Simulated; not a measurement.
# GeSe: response at fixed volumes

Aim: for GeSe, find the volume at zero pressure and compute its response at set volumes.

Program: an electronic-structure code. Level of theory: DFT PBE, scalar-relativistic, plane waves, PAW. These are calculated values, not measurements.

### Step 1. The structure to begin with

Symmetry: Fm-3m, No. 225, cubic system. Conventional cell: a = 5.420 Å, b = 5.420 Å, c = 5.420 Å, α = 90.00°, β = 90.00°, γ = 90.00°. Ge (site symmetry m-3m) has 6 Se at 2.71 Å in its first shell of neighbours. Se (site symmetry m-3m) has 6 Ge at 2.71 Å in its first shell of neighbours.

Coordinates:

```
Ge Se
1.0
     0.00000    2.71000    2.71000
     2.71000    0.00000    2.71000
     2.71000    2.71000    0.00000
Ge Se
1 1
Direct
  0.00000 0.00000 0.00000
  0.50000 0.50000 0.50000
```

The cell was made up by rule, so the compound may not exist in this form.

The cell is the ideal cubic rocksalt prototype; whether it is the stable structure of this composition wasn't checked.

### Step 2. Seeking zero pressure, try 1

input.yaml reads:

```yaml
crystal:
  lattice:
    - [0.0, 2.71, 2.71]
    - [2.71, 0.0, 2.71]
    - [2.71, 2.71, 0.0]
  atoms:
    - { symbol: Ge, position: [0.0, 0.0, 0.0] }
    - { symbol: Se, position: [0.5, 0.5, 0.5] }
basis:
  ecutwfc: 420
kpoints:
  mp_grid: { grid: [6, 6, 6] }
hamiltonian:
  xc: pbe
scf:
  occupations: { method: gaussian, width: 0.05 }
output:
  forces: true
  stress: true
  eigenvalues: true
```

The run is started by

```console
dft run input.yaml --threads 1 --pin off --max-ram 1228MiB --backend cpu --events-out ev --progress --plain --runs-dir out
```

The log of the run, cut to the lines that bear on the results:

```text
[...]
SCF converged after 6 iterations
Free energy (F): -9764.344055 eV
[...]
E sigma→0 (E₀):  -9764.344055 eV
Fermi energy:    11.645860 eV
[...]
--- Forces (eV/Å), atoms counted from 1 ---
  atom   1  Ge    -0.00000000     0.00000000    -0.00000000
  atom   2  Se     0.00000000     0.00000000     0.00000000
[...]
--- Stress (GPa, compression-positive) ---
        9.988686      -0.000000       0.000000
       -0.000000       9.988686       0.000000
        0.000000      -0.000000       9.988686
  P = ⅓ Tr σ = 9.9887 GPa (99.887 kbar)
--- Band table (eV; the first three rows and the last of 16) ---
  k-point 0: bands = ["-36.9669", "-36.9669", "-36.9643", "-36.9643", "-36.9643", "-13.7749", "-13.7749", "-13.7694", "-13.7694", "-13.7694", "-4.4334", "6.4530", "8.7872", "8.7872", "8.7872", "15.8574", "15.8574", "15.8574", "17.1872"]
[...]
```

It took 1.1 s on 1 thread of Arm Neoverse V2, shared host; peak memory 0.29 GiB.

### Step 3. Seeking zero pressure, try 2

Changes to input.yaml since step 2:

```diff
@@ -2,5 +2,5 @@
   lattice:
-    - [0.0, 2.71, 2.71]
-    - [2.71, 0.0, 2.71]
-    - [2.71, 2.71, 0.0]
+    - [0.0, 2.7831977223, 2.7831977223]
+    - [2.7831977223, 0.0, 2.7831977223]
+    - [2.7831977223, 2.7831977223, 0.0]
   atoms:
```

The run is started by

```console
dft run input.yaml --threads 1 --pin off --max-ram 1228MiB --backend cpu --events-out ev --progress --plain --runs-dir out
```

The log of the run, cut to the lines that bear on the results:

```text
[...]
SCF converged after 6 iterations
Free energy (F): -9764.474769 eV
[...]
E sigma→0 (E₀):  -9764.474766 eV
Entropy (-TS):   -0.000005 eV (-0.003 meV/atom)
Fermi energy:    10.238166 eV
[...]
--- Forces (eV/Å), atoms counted from 1 ---
  atom   1  Ge    -0.00000000     0.00000000    -0.00000000
  atom   2  Se     0.00000000     0.00000000     0.00000000
[...]
--- Stress (GPa, compression-positive) ---
        3.112391      -0.000000       0.000000
       -0.000000       3.112391      -0.000000
        0.000000      -0.000000       3.112391
  P = ⅓ Tr σ = 3.1124 GPa (31.124 kbar)
--- Band table (eV; the first three rows and the last of 16) ---
  k-point 0: bands = ["-38.0511", "-38.0511", "-38.0492", "-38.0492", "-38.0492", "-15.0654", "-15.0654", "-15.0624", "-15.0624", "-15.0624", "-5.0450", "4.7349", "7.7012", "7.7012", "7.7012", "14.2725", "14.2725", "14.2725", "16.0420"]
[...]
```

Run time: 1.1 s. Hardware: 1 thread of Arm Neoverse V2, shared host; peak memory 0.29 GiB.

### Step 4. Coarse point 3 of the search for the rest volume

Changes to input.yaml since step 3:

```diff
@@ -2,5 +2,5 @@
   lattice:
-    - [0.0, 2.7831977223, 2.7831977223]
-    - [2.7831977223, 0.0, 2.7831977223]
-    - [2.7831977223, 2.7831977223, 0.0]
+    - [0.0, 2.8285405278, 2.8285405278]
+    - [2.8285405278, 0.0, 2.8285405278]
+    - [2.8285405278, 2.8285405278, 0.0]
   atoms:
```

The run is started by

```console
dft run input.yaml --threads 1 --pin off --max-ram 1228MiB --backend cpu --events-out ev --progress --plain --runs-dir out
```

The log of the run, cut to the lines that bear on the results:

```text
[...]
SCF converged after 6 iterations
Free energy (F): -9764.494380 eV
[...]
E sigma→0 (E₀):  -9764.494038 eV
Entropy (-TS):   -0.000684 eV (-0.342 meV/atom)
Fermi energy:    9.420669 eV
[...]
--- Forces (eV/Å), atoms counted from 1 ---
  atom   1  Ge    -0.00000000     0.00000000     0.00000000
  atom   2  Se     0.00000000    -0.00000000     0.00000000
[...]
--- Stress (GPa, compression-positive) ---
       -0.004220       0.000000       0.000000
        0.000000      -0.004220       0.000000
        0.000000       0.000000      -0.004220
  P = ⅓ Tr σ = -0.0042 GPa (-0.042 kbar)
--- Band table (eV; the first three rows and the last of 16) ---
  k-point 0: bands = ["-38.6627", "-38.6627", "-38.6612", "-38.6612", "-38.6612", "-15.8132", "-15.8132", "-15.8116", "-15.8116", "-15.8116", "-5.3982", "3.7674", "7.0874", "7.0874", "7.0874", "13.3623", "13.3623", "13.3623", "15.3876"]
[...]
```

It took 1.1 s on 1 thread of Arm Neoverse V2, shared host; peak memory 0.29 GiB.

Symmetry fixes shape and atoms, so only the volume is sought, on a coarse mesh:

```
try  volume (Å³/atom)  pressure (GPa)
  1            19.903            9.99
  2            21.559            3.11
  3            22.630            0.00
```

### Step 5. Single point at 1.058 V0

input.yaml reads:

```yaml
crystal:
  lattice:
    - [0.0, 2.8822, 2.8822]
    - [2.8822, 0.0, 2.8822]
    - [2.8822, 2.8822, 0.0]
  atoms:
    - { symbol: Ge, position: [0.0, 0.0, 0.0] }
    - { symbol: Se, position: [0.5, 0.5, 0.5] }
basis:
  ecutwfc: 420
kpoints:
  mp_grid: { grid: [12, 12, 12] }
hamiltonian:
  xc: pbe
scf:
  occupations: { method: fermi_dirac, width: 0.15 }
output:
  forces: true
  stress: true
  eigenvalues: true
```

The run is started by

```console
dft run input.yaml --threads 1 --pin off --max-ram 1228MiB --backend cpu --events-out ev --progress --plain --runs-dir out
```

The log of the run, cut to the lines that bear on the results:

```text
Warning: RAYON_NUM_THREADS=1 ignored (pool sized by the plan → 1); use --threads N
[...]
Pseudopotentials: kind: paw
Pseudopotential: Ge, paw, valence charge 14, recommended cutoff 420 eV (normal), Ge.paw
Pseudopotential: Se, paw, valence charge 16, recommended cutoff 420 eV (normal), Se.paw
Functional definition: PBE
[...]
Crystal: 2 atoms, lattice volume = 47.885 Å³
Basis set: ecut = 420 eV, 941 PW (Γ), exchange–correlation on 60×60×60 points (8 copies of the dense FFT grid, shifted against one another)
Bands: 19, of which v1, the nominal top of the filled ones, is band 15 counted from 1 (14 counted from 0)
Symmetry: 48 space group operations
Space group: Fm-3m (ITA 225), of the structure as read, at distance tolerance 3.6e-5 Å
k-points: 72 of 1728
[...]
SCF iter   1: F=—  HF=-9764.472250 eV  |F-HF|=—  |Δ(HF+E_count)|=         —  Δρ=2.21e-3  dr2=4.25e-3  ethr=1.77e-3  ⟨swp⟩=5.2  Hψ=5920  notcnv=0
[...]
SCF iter   7: F=-9764.470995 eV  HF=-9764.470995 eV  |F-HF|=4.87e-8  |Δ(HF+E_count)|=   1.76e-7  Δρ=6.45e-6  dr2=2.02e-8  ethr=3.33e-10  ⟨swp⟩=5.0  Hψ=5626  notcnv=0
[...]
SCF converged after 7 iterations
Free energy (F): -9764.470995 eV
[...]
E sigma→0 (E₀):  -9764.466426 eV
Entropy (-TS):   -0.009138 eV (-4.569 meV/atom)
Fermi energy:    8.509469 eV
[...]
--- Forces (eV/Å), atoms counted from 1 ---
  atom   1  Ge    -0.00000000     0.00000000     0.00000000
  atom   2  Se     0.00000000    -0.00000000    -0.00000000
[...]
--- Stress (GPa, compression-positive) ---
       -2.758760       0.000000       0.000000
        0.000000      -2.758760       0.000000
        0.000000       0.000000      -2.758760
  P = ⅓ Tr σ = -2.7588 GPa (-27.588 kbar)
--- Band table (eV; the first three rows and the last of 72) ---
  k-point 0: bands = ["-39.3266", "-39.3266", "-39.3254", "-39.3254", "-39.3254", "-16.6435", "-16.6435", "-16.6432", "-16.6432", "-16.6432", "-5.7878", "2.7123", "6.4181", "6.4181", "6.4181", "12.3530", "12.3530", "12.3530", "14.6651"]
[...]
```

Run time: 3.4 s. Hardware: 1 thread of Arm Neoverse V2, shared host; peak memory 0.35 GiB.

### Step 6. Changed: preconditioner local_kerker

Changes to input.yaml since step 5:

```diff
@@ -16,5 +16,6 @@
   occupations: { method: fermi_dirac, width: 0.15 }
+  mixing: { preconditioner: local_kerker }
 output:
   forces: true
+  eigenvalues: true
   stress: true
-  eigenvalues: true
```

The run is started by

```console
dft run input.yaml --threads 1 --pin off --max-ram 1228MiB --backend cpu --events-out ev --progress --plain --runs-dir out
```

The log of the run, cut to the lines that bear on the results:

```text
Warning: RAYON_NUM_THREADS=1 ignored (pool sized by the plan → 1); use --threads N
[...]
Pseudopotentials: kind: paw
Pseudopotential: Ge, paw, valence charge 14, recommended cutoff 420 eV (normal), Ge.paw
Pseudopotential: Se, paw, valence charge 16, recommended cutoff 420 eV (normal), Se.paw
Functional definition: PBE
[...]
Crystal: 2 atoms, lattice volume = 47.885 Å³
Basis set: ecut = 420 eV, 941 PW (Γ), exchange–correlation on 60×60×60 points (8 copies of the dense FFT grid, shifted against one another)
Bands: 19, of which v1, the nominal top of the filled ones, is band 15 counted from 1 (14 counted from 0)
Symmetry: 48 space group operations
Space group: Fm-3m (ITA 225), of the structure as read, at distance tolerance 3.6e-5 Å
k-points: 72 of 1728
[...]
SCF iter   1: F=—  HF=-9764.472250 eV  |F-HF|=—  |Δ(HF+E_count)|=         —  Δρ=2.21e-3  dr2=4.25e-3  ethr=1.77e-3  ⟨swp⟩=5.2  Hψ=5920  notcnv=0
[...]
SCF iter   6: F=-9764.470995 eV  HF=-9764.470995 eV  |F-HF|=3.27e-9  |Δ(HF+E_count)|=   6.22e-9  Δρ=3.18e-6  dr2=4.91e-9  ethr=2.00e-10  ⟨swp⟩=2.1  Hψ=5185  notcnv=0
[...]
SCF converged after 6 iterations
Free energy (F): -9764.470995 eV
[...]
E sigma→0 (E₀):  -9764.466426 eV
Entropy (-TS):   -0.009139 eV (-4.569 meV/atom)
Fermi energy:    8.509522 eV
[...]
--- Forces (eV/Å), atoms counted from 1 ---
  atom   1  Ge    -0.00000000     0.00000000    -0.00000000
  atom   2  Se     0.00000000     0.00000000    -0.00000000
[...]
--- Stress (GPa, compression-positive) ---
       -2.758610      -0.000000       0.000000
       -0.000000      -2.758610      -0.000000
        0.000000      -0.000000      -2.758610
  P = ⅓ Tr σ = -2.7586 GPa (-27.586 kbar)
--- Band table (eV; the first three rows and the last of 72) ---
  k-point 0: bands = ["-39.3262", "-39.3262", "-39.3251", "-39.3251", "-39.3251", "-16.6428", "-16.6428", "-16.6426", "-16.6426", "-16.6426", "-5.7878", "2.7124", "6.4181", "6.4181", "6.4181", "12.3531", "12.3531", "12.3531", "14.6651"]
[...]
```

Wall time 3.1 s (1 thread of Arm Neoverse V2, shared host); peak memory 0.35 GiB.

| run | ending | energy change | pressure (GPa) | gap (eV) | force (eV/Å) | cycles | time |
| --- | --- | --- | --- | --- | --- | --- | --- |
| step 5 | converged | 0 | -2.8 | 0.11 | 0.00 | 7 | 3.4 s |
| variant | converged | 0.0 meV/atom | -2.8 | 0.11 | 0.00 | 6 | 3.1 s |

The changed mixing doesn't alter the result here (within 0.5 meV/atom). Cost: 6 SCF cycles against 7.

### Step 7. Phonons at Γ at 1.058 V0

Changes to input.yaml since step 5:

```diff
@@ -17,4 +17,5 @@
 output:
-  forces: true
-  stress: true
   eigenvalues: true
+phonons:
+  method: dfpt
+  eigenvectors: true
```

The run is started by

```console
dft run input.yaml --threads 1 --pin off --max-ram 1228MiB --backend cpu --events-out ev --progress --plain --runs-dir out
```

The log of the run:

```text
Warning: RAYON_NUM_THREADS=1 ignored (pool sized by the plan → 1); use --threads N
Engine: dft, aarch64-unknown-linux-gnu
Pseudopotentials: kind: paw
Pseudopotential: Ge, paw, valence charge 14, recommended cutoff 420 eV (normal), Ge.paw
Pseudopotential: Se, paw, valence charge 16, recommended cutoff 420 eV (normal), Se.paw
Functional definition: PBE
  parameter kappa = 0.804
  parameter beta = 0.06672455060314922
  exchange = pbe_x(kappa = kappa, mu = beta*pi^2/3)
  correlation = pbe_c(beta = beta)
Crystal: 2 atoms, lattice volume = 47.885 Å³
Basis set: ecut = 420 eV, 941 PW (Γ), exchange–correlation on 60×60×60 points (8 copies of the dense FFT grid, shifted against one another)
Bands: 19, of which v1, the nominal top of the filled ones, is band 15 counted from 1 (14 counted from 0)
Symmetry: 48 space group operations
k-points: 163 of 1728 (irreducible under 8 space group operations, time reversal used)
Non-local potential: Ge, projectors of the file, l = 0: 2, l = 1: 2, l = 2: 3, l = 3: 1
Non-local potential: Se, projectors of the file, l = 0: 2, l = 1: 2, l = 2: 3, l = 3: 1
PAW form: soft (Blöchl's): semilocal exchange-correlation on the pseudo side does not see the compensation charge
PAW one-centre angular grid: Ge, 590 points (default); XC on 64 Gauss nodes
PAW one-centre angular grid: Se, 590 points (default); XC on 64 Gauss nodes
Initial density: superposition of atomic densities (neutral atoms: chi_scale 0, normalization atom), corrected by the library's trained network
Initial wavefunctions: pseudopotential atomic-orbital guess
Functional: x = pbe(κ = 0.804, μ = 0.2195149727645171), c = pbe(β = 0.06672455060314922)
SCF iter   1: F=—  HF=-9764.472269 eV  |F-HF|=—  |Δ(HF+E_count)|=         —  Δρ=2.21e-3  dr2=4.24e-3  ethr=1.77e-3  ⟨swp⟩=5.1  Hψ=13492  notcnv=0
preconditioner: auto → Kerker (q_TF=auto, 2.524 Å⁻¹)  [metal: Δε(μ)=0.121 eV  Ē_g=9.722 eV  σ=0.150 eV  W_gap=0.20  n_scr=14 (ndim 8)  ℏωp=17.0 eV  f_vac=0.015  D(μ)=0.08/eV (n_scr^D=0)]
SCF iter   2: F=—  HF=-9764.471136 eV  |F-HF|=—  |Δ(HF+E_count)|=   1.13e-3  Δρ=1.06e-3  dr2=9.79e-4  ethr=1.41e-5  ⟨swp⟩=2.2  Hψ=6201  notcnv=0
SCF iter   3: F=—  HF=-9764.470998 eV  |F-HF|=—  |Δ(HF+E_count)|=   1.39e-4  Δρ=3.85e-4  dr2=1.22e-4  ethr=3.26e-6  ⟨swp⟩=2.0  Hψ=4981  notcnv=0
SCF iter   4: F=—  HF=-9764.470984 eV  |F-HF|=—  |Δ(HF+E_count)|=   1.37e-5  Δρ=1.75e-4  dr2=8.96e-6  ethr=4.07e-7  ⟨swp⟩=2.0  Hψ=3913  notcnv=0
SCF iter   5: F=—  HF=-9764.470995 eV  |F-HF|=—  |Δ(HF+E_count)|=   1.05e-5  Δρ=3.71e-5  dr2=8.62e-7  ethr=2.99e-8  ⟨swp⟩=2.0  Hψ=3923  notcnv=0
SCF iter   6: F=—  HF=-9764.470995 eV  |F-HF|=—  |Δ(HF+E_count)|=   5.98e-7  Δρ=1.58e-5  dr2=1.40e-7  ethr=2.87e-9  ⟨swp⟩=2.0  Hψ=5550  notcnv=0
SCF iter   7: F=—  HF=-9764.470995 eV  |F-HF|=—  |Δ(HF+E_count)|=   1.77e-7  Δρ=6.53e-6  dr2=2.15e-8  ethr=4.68e-10  ⟨swp⟩=2.0  Hψ=4776  notcnv=0
SCF iter   8: F=—  HF=-9764.470995 eV  |F-HF|=—  |Δ(HF+E_count)|=   1.49e-8  Δρ=2.16e-6  dr2=1.85e-9  ethr=7.16e-11  ⟨swp⟩=2.0  Hψ=5553  notcnv=0
SCF iter   9: F=—  HF=-9764.470995 eV  |F-HF|=—  |Δ(HF+E_count)|=   1.49e-9  Δρ=3.61e-7  dr2=5.17e-11  ethr=6.17e-12  ⟨swp⟩=2.0  Hψ=3913  notcnv=0
SCF iter  10: F=-9764.470995 eV  HF=-9764.470995 eV  |F-HF|=0.00e0  |Δ(HF+E_count)|=  2.00e-11  Δρ=4.38e-8  dr2=8.13e-13  ethr=1.00e-12  ⟨swp⟩=5.0  Hψ=13311  notcnv=0
SCF 1 converged in 10 iterations: F = -9764.470995 eV  dr2 = 8.13e-13
DFPT response loops at Γ: preconditioner auto → Kerker (q_TF=auto, 2.524 Å⁻¹) (partly filled bands, converged f_vac=0.018); β = 1.00, the filter's whole step (`scf.mixing.beta` (0.50) is not read by the response loops under this deck's `scf.mixing.preconditioner`; to damp them name `kerker` or `kerker_dos`, under which they read `scf.mixing.beta`, and type it under 1.00, their step now; both keys bind the ground state too); Broyden in place of MSR1
SCF converged after 10 iterations
Free energy (F): -9764.470995 eV
Harris-Foulkes:  -9764.470995 eV  (|F-HF|=0.00e0)
Internal energy: -9764.461857 eV  (E = F + TS)
E sigma→0 (E₀):  -9764.466426 eV
Entropy (-TS):   -0.009139 eV (-4.569 meV/atom)
Fermi energy:    8.509558 eV
--- Per-component energies (eV) ---
  E_band       = -533.951854
  E_kinetic    = 225.454044
  E_local      = -4677.873472  (includes V_loc(G=0)·N_el)
  E_nonlocal   = -182.549495
  E_hartree    = 2172.588986
  E_xc         = -178.627412
  E_vxc        = -160.983788  (∫ρ·V_xc dr)
  E_paw        = -3925.278549  (= ΣΔE_a)
  E_vpaw       = -83.176725  (= ΣTr[D̂ρ^β])
  E_aug_tail   = -0.000323  (compensation charges beyond the density's cutoff)
  E_ewald      = -3198.175637
  E_smearing   = -0.009139  (= −TS)
  E_closure    = 0.000000  (closes the sum)
  Σ components = -9764.470995   (vs F -9764.470995, Δ=0.00e0)
--- Band table (eV; the first three rows and the last of 163) ---
  k-point 0: bands = ["-39.3263", "-39.3263", "-39.3251", "-39.3251", "-39.3251", "-16.6429", "-16.6429", "-16.6426", "-16.6426", "-16.6426", "-5.7878", "2.7124", "6.4181", "6.4181", "6.4181", "12.3531", "12.3531", "12.3531", "14.6651"]
  k-point 1: bands = ["-39.3263", "-39.3263", "-39.3251", "-39.3251", "-39.3251", "-16.6430", "-16.6430", "-16.6426", "-16.6424", "-16.6424", "-5.7266", "2.4457", "6.4233", "6.4233", "6.5873", "12.0054", "12.0110", "12.0110", "14.6400"]
  k-point 2: bands = ["-39.3263", "-39.3263", "-39.3251", "-39.3251", "-39.3251", "-16.6434", "-16.6434", "-16.6424", "-16.6418", "-16.6418", "-5.5489", "1.7950", "6.4437", "6.4437", "6.9602", "11.2512", "11.2814", "11.2814", "14.7146"]
  k-point 162: bands = ["-39.3263", "-39.3262", "-39.3250", "-39.3250", "-39.3248", "-16.6474", "-16.6426", "-16.6411", "-16.6411", "-16.6377", "-4.1908", "0.4064", "3.5468", "3.5468", "7.5949", "9.6192", "13.7955", "13.7955", "15.5797"]
--- Phonons (Γ-DFPT): 2 representative perturbations + reference, on 163 of 1728 k-points (Σ response iterations 6) ---
  k mesh reduced under 8 symmetry operations, with k and −k counted as one. Each operation leaves every solved perturbation unchanged. A smaller set is not used because it would not reduce the number of displacements times k-points to solve
  ASR residual: 1.754e-5 → 0.000e0 eV/Å²; symmetrization residual: 4.057e-6 eV/Å²
  ASR residual per site (eV/Å²): 7.88e-6 1.75e-5
  Γ frequencies (cm⁻¹): -108.64 -108.64 -108.64 0.00 0.00 0.00
  non-analytic LO–TO correction: not included (Born effective charges unavailable; polar crystals: no LO–TO splitting at Γ)
```

Run time: 44 s. Hardware: 1 thread of Arm Neoverse V2, shared host; peak memory 0.7 GiB.

The optical modes at Γ, the three translations left out (i: imaginary):

```csv
cm⁻¹,THz,modes
109i,3.26i,3
```

Displacements in the most unstable mode (109i cm⁻¹), eigenvector over the root of the mass, scaled so that the longest move is 1. It is one member of a degenerate level, so its direction within the level is arbitrary.

```csv
atom,x,y,z
Ge1,0.00,0.00,1.00
Se2,0.00,0.00,-0.92
```

### Step 8. Single point at 0.876 V0

input.yaml reads:

```yaml
crystal:
  lattice:
    - [0.0, 2.7064, 2.7064]
    - [2.7064, 0.0, 2.7064]
    - [2.7064, 2.7064, 0.0]
  atoms:
    - { symbol: Ge, position: [0.0, 0.0, 0.0] }
    - { symbol: Se, position: [0.5, 0.5, 0.5] }
basis:
  ecutwfc: 420
kpoints:
  mp_grid: { grid: [14, 14, 14] }
hamiltonian:
  xc: pbe
scf:
  occupations: { method: fermi_dirac, width: 0.15 }
output:
  forces: true
  stress: true
  eigenvalues: true
```

The run is started by

```console
dft run input.yaml --threads 1 --pin off --max-ram 1228MiB --backend cpu --events-out ev --progress --plain --runs-dir out
```

The log of the run, cut to the lines that bear on the results:

```text
Warning: RAYON_NUM_THREADS=1 ignored (pool sized by the plan → 1); use --threads N
[...]
Pseudopotentials: kind: paw
Pseudopotential: Ge, paw, valence charge 14, recommended cutoff 420 eV (normal), Ge.paw
Pseudopotential: Se, paw, valence charge 16, recommended cutoff 420 eV (normal), Se.paw
Functional definition: PBE
[...]
Crystal: 2 atoms, lattice volume = 39.647 Å³
Basis set: ecut = 420 eV, 749 PW (Γ), exchange–correlation on 54×54×54 points (8 copies of the dense FFT grid, shifted against one another)
Bands: 19, of which v1, the nominal top of the filled ones, is band 15 counted from 1 (14 counted from 0)
Symmetry: 48 space group operations
Space group: Fm-3m (ITA 225), of the structure as read, at distance tolerance 3.4e-5 Å
k-points: 104 of 2744
[...]
SCF iter   1: F=—  HF=-9764.329620 eV  |F-HF|=—  |Δ(HF+E_count)|=         —  Δρ=1.31e-3  dr2=6.41e-4  ethr=1.77e-3  ⟨swp⟩=5.1  Hψ=8524  notcnv=0
[...]
SCF iter   6: F=-9764.329344 eV  HF=-9764.329344 eV  |F-HF|=2.16e-8  |Δ(HF+E_count)|=   1.88e-7  Δρ=6.58e-6  dr2=1.97e-8  ethr=3.33e-10  ⟨swp⟩=5.0  Hψ=8501  notcnv=0
[...]
SCF converged after 6 iterations
Free energy (F): -9764.329344 eV
[...]
E sigma→0 (E₀):  -9764.321578 eV
Entropy (-TS):   -0.015532 eV (-7.766 meV/atom)
Fermi energy:    11.571776 eV
[...]
--- Forces (eV/Å), atoms counted from 1 ---
  atom   1  Ge     0.00000000    -0.00000000    -0.00000000
  atom   2  Se     0.00000000    -0.00000000     0.00000000
[...]
--- Stress (GPa, compression-positive) ---
       10.261294      -0.000000       0.000000
        0.000000      10.261294       0.000000
        0.000000       0.000000      10.261294
  P = ⅓ Tr σ = 10.2613 GPa (102.613 kbar)
--- Band table (eV; the first three rows and the last of 104) ---
  k-point 0: bands = ["-36.9283", "-36.9283", "-36.9259", "-36.9259", "-36.9259", "-13.6720", "-13.6720", "-13.6667", "-13.6667", "-13.6667", "-4.4011", "6.5536", "8.8436", "8.8436", "8.8436", "15.9493", "15.9493", "15.9493", "17.2507"]
[...]
```

It took 4 s on 1 thread of Arm Neoverse V2, shared host; peak memory 0.35 GiB.

(Part 1 of 2 ends here.)
